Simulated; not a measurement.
## Two states of Sr₂Ni₂O₃

```
Sr Ni O
1.0
     3.56683    0.00830    0.00772
     1.76446   -8.18792   -0.01827
    -0.00844   -0.01059   -3.92877
Sr Ni O
2 2 3
Direct
  0.31767 0.34417 0.74964
  0.64470 0.65788 0.26418
  0.09144 0.87782 0.73294
  0.89910 0.09743 0.20326
  0.96386 0.10212 0.75204
  0.09175 0.89460 0.21270
  0.79783 0.34353 0.27662
```

Method: PBE, with U_eff = 5.23 eV on Ni d (all-electron-ortho-atomic projectors); PAW, plane waves to 420 eV, 5×3×5 (shifted by 0.5, 0.5, 0 steps) mesh, fermi-dirac occupations (width 0.1066 eV), atoms fixed.

State A: no moments (no spin polarisation). State B: Ni3 up (collinear spin).

Problem. Which state is lower, and how do they differ?

Solution. State B is lower by 48.5 meV an atom at zero smearing.

| state | free energy (meV/atom) | largest moment in a small sphere (μB) | net moment (μB/cell) | gap on mesh (eV) | pressure (GPa) | largest force (eV/Å) |
| --- | --- | --- | --- | --- | --- | --- |
| A | 48.2 | 0.00 | 0.00 | 0.04 (under the smearing) | 3.0 | 4.96 |
| B | 0.0 | 0.68 | 0.47 | metal | 5.2 | 5.03 |

Origin: a cell with a point defect, so it need not be a known compound. Caveats: another magnetic order, which this cell may not hold, can open a gap; the k mesh is coarse if the cell is a metal; atoms or cell far from equilibrium.

Of two timed runs behind this (inputs of 7 atoms), the shorter took 62 s of wall time and the longer 2.6 min, on one thread (processor not recorded). The program was a development build.
